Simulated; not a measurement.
## Ga₄As₃N (ordering on zincblende): the band gap by level of theory

All numbers come from a PAW code. No magnetic order. The prototype was imposed, so other structures may be more stable.

The cell is Ga₄As₃N as one 8-atom ordering (Amm2) on the zincblende lattice; cell and atoms were relaxed with r2SCAN. It is orthorhombic, Amm2 (No. 38); conventional cell a = 3.809 Å, b = 7.648 Å, c = 10.772 Å, 19.61 Å³ an atom. N has 4 Ga at 2.03–2.21 Å; As has 4 Ga at 2.35–2.50 Å; As has 4 Ga at 2.36–2.45 Å; Ga has 2 N at 2.21 Å and 2 As at 2.50 Å; Ga has 1 N at 2.03 Å and 3 As at 2.43–2.45 Å; Ga has 4 As at 2.35–2.36 Å.

```
N As Ga
1.0
     3.80949    0.00000    0.00000
     0.00000    3.82385    5.38602
     0.00000   -3.82385    5.38602
N As Ga
1 3 4
Direct
  0.00000 0.00322 0.00322
  0.50000 0.99722 0.50044
  0.50000 0.50044 0.99722
  0.00000 0.50361 0.50361
  0.50000 0.90000 0.90000
  0.00000 0.89345 0.32855
  0.00000 0.32855 0.89345
  0.50000 0.37352 0.37352
```

Relaxed lattice by functional, symmetry kept:
```
functional  k mesh  a (Å)  b (Å)   c (Å)  volume (Å³/atom)
       PBE   6×4×4  3.855  7.753  10.929             20.42
    r2SCAN   6×4×4  3.809  7.648  10.772             19.61
```

Gaps on the r2SCAN cell, each the least over its mesh and the special points:
```json
{"level": "PBE", "k mesh": "6×4×4", "gap (eV)": "none (overlap 0.26)", "kind": "–", "edges": "–", "least direct gap (eV)": "–", "rough cost": "100 core-seconds"}
{"level": "PBE+SOC", "k mesh": "6×4×4", "gap (eV)": "none (overlap 0.23)", "kind": "–", "edges": "–", "least direct gap (eV)": "–", "rough cost": "7 core-minutes"}
{"level": "r2SCAN", "k mesh": "6×4×4", "gap (eV)": "none (overlap 0.23)", "kind": "–", "edges": "–", "least direct gap (eV)": "–", "rough cost": "90 core-seconds"}
```
All runs use a smearing of 0.02 eV.
Wave cutoffs: 420 eV, 500 eV (r2SCAN).
Points off the special ones are mesh points or PBE's searched band edges, reused at the other levels.
Costs come from shared machines and give only the order; PBE's includes the band path. The runs had 4 threads of Arm Neoverse V1, with other jobs on the host.

With r2SCAN the bands overlap by 0.23 eV (counted from 1, band 51 peaks at Γ and band 52 bottoms out at Γ–Z (0.20 of the way from Γ)): no gap. With PBE+SOC the bands overlap by 0.23 eV (counted from 1, band 102 peaks at Γ and band 103 bottoms out at Γ–Z (0.30 of the way from Γ)): no gap.

No level opens a gap, but no hybrid is among them, and semilocal functionals can close a real gap.

Only the levels marked +SOC include spin-orbit coupling.

Overlapping bands make a metal at that level, for which these meshes are coarse; small forces, stresses and energy differences are uncertain. A small overlap in a semilocal functional can be an artefact that a hybrid or GW lifts.
